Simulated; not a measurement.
## 6 guesses for LiTbH4 and where they end

Level of theory: DFT PBE, scalar-relativistic, plane waves, PAW, and for the lanthanide a 4f-in-core norm-conserving potential. All cells share a 690 eV cutoff and Γ-centred k meshes spaced at most about 0.3 Å⁻¹ (about 0.25 or finer for metals, 2π included). No spin polarisation in the final relaxations.

Each guess was relaxed in cell and atoms at zero pressure, within the symmetry of its start. Temperature and zero-point effects are left out. Coordination counts H atoms around Li and Tb (those within 1.25 times the shortest such distance or 1.15 times the sum of covalent radii, 1.27 where that leaves under three; a plus sign parts nearer from farther groups; the shortest distance is added where it exceeds 1.18 times the sum of covalent radii).

| guess | made from | start group | V start (Å³/atom) | end group | V end (Å³/atom) | coordination at the end | gap on mesh (eV) | E over the lowest end (meV/atom) |
| --- | --- | --- | --- | --- | --- | --- | --- | --- |
| 1 | PrDyC4 type | P4/mmm | 9.7 | P4/mmm | 9.7 | Li 2+8, Tb 2+8 | 0 | 191 |
| 2 | LaAlNi4 type | Cmmm | 11.5 | Cmmm | 8.4 | Li 4+4, Tb 2+4 | 0 | 0 |
| 3 | TiCrB4 type | P6/mmm | 9.7 | P6/mmm | 10.0 | Li 12 from 2.6 Å, Tb 12 | 0 | 155 |
| 4 | ErFeNi4 type | P-6m2 | 12.1 | P-6m2 | 8.4 | Li 6, Tb 15 | 0 | 503 |
| 5 | TbCu4Au type | F-43m | 10.3 | F-43m | 8.8 | Li 12 from 2.5 Å, Tb 12 | 0.64 | 500 |
| 6 | random cell | F-43m | 12.1 | ? | ? | ? | ? | ? |

Guess 6 as it starts:

Space group F-43m (No. 216). a = 6.620 Å, b = 6.620 Å, c = 6.620 Å, α = 90.00°, β = 90.00°, γ = 90.00°
| atom | site | symmetry | x | y | z |
| --- | --- | --- | --- | --- | --- |
| Li | 4a | -43m | 0.0000 | 0.0000 | 0.0000 |
| Tb | 4b | -43m | 0.5000 | 0.0000 | 0.0000 |
| H | 16e | .3m | 0.3596 | 0.1404 | 0.3596 |

Question: Fill in the missing row: what does this guess relax into, and where does it rank?

Answer: It ends in space group F-43m (No. 216), with a = 6.099 Å, 9.5 Å³/atom and a gap of 1.17 eV. It lies 183 meV/atom over the lowest end, above guess 3 and within the noise of guess 1. Counting H atoms around Li and Tb, this end has Li 4, Tb 12 and the lowest (guess 2) has Li 4+4, Tb 2+4.

```
CELL_PARAMETERS angstrom
0.00000 3.04950 3.04950
3.04950 0.00000 3.04950
3.04950 3.04950 0.00000
ATOMIC_POSITIONS crystal
Li 0.00000 0.00000 0.00000
Tb 0.50000 0.50000 0.50000
H 0.14717 0.14717 0.55848
H 0.55848 0.14717 0.14717
H 0.14717 0.14717 0.14717
H 0.14717 0.55848 0.14717
```

Formation energies are uncorrected and refer to the elements' standard structures at the same level (H₂ as a molecule).

Question: Is the lowest end bound against the elements?

Answer: Yes: its formation energy is −0.24 eV/atom. It lies below the elements, which doesn't yet make it stable against other compounds or structures.

The k mesh leaves some 4 meV/atom of noise in the energy of each metallic cell. Kohn–Sham gaps at this level usually fall short of measured ones. With hydrogen, zero-point motion can shift formation energies by some tens of meV/atom. Cells relaxed within their symmetry can be saddle points. A lower structure may well exist outside this small set. Some candidate types were left out of the draw beforehand, so a known form may be missing.

The lanthanide is trivalent by construction, without f bands, f moments or other valences. The reference runs of the other elements, and any phases without the lanthanide, used 420 eV, which shifts energies against them by under 10 meV/atom. The lanthanide's reference is the lowest of its hcp, dhcp and fcc cells.

Run times: 6 of the runs behind this (PBE cell relaxation; inputs of 6 atoms) took 22 to 99 s of wall time each (median 54 s), on one thread of Arm Neoverse V2. Launch command: `dft run input.yaml --threads 1 --pin off --max-ram 2560MiB --backend cpu --events-out ev --progress --plain --runs-dir out`. The hosts were shared with other jobs. The program was a development build.
